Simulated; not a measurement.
Crystal: Mg, fcc type, 1 atom in the cell.

These are results of r²SCAN, all-electron LAPW, point nucleus, not measurements.

k-mesh 13×13×13 Γ-centred; Fermi–Dirac smearing of 0.1 eV; no spin polarisation.

```csv
V (Å³/atom),a (Å),E − E(min) (meV/atom),P (GPa)
21.266,4.3979,12.96,2.97
21.960,4.4452,3.47,1.46
22.653,4.4915,0.00,0.17
23.347,4.5369,1.74,-0.95
24.040,4.5814,8.01,-1.92
```

Problem. Fit a third-order Birch–Murnaghan equation of state to the energies.

Solution. V₀ = 22.752 Å³/atom (a₀ = 4.498 Å), B₀ = 38.7 GPa, B₀′ = 3.69.

This cubic structure is a model: it isn't the usual form of the substance at ambient conditions, and such phases are metastable or hypothetical.
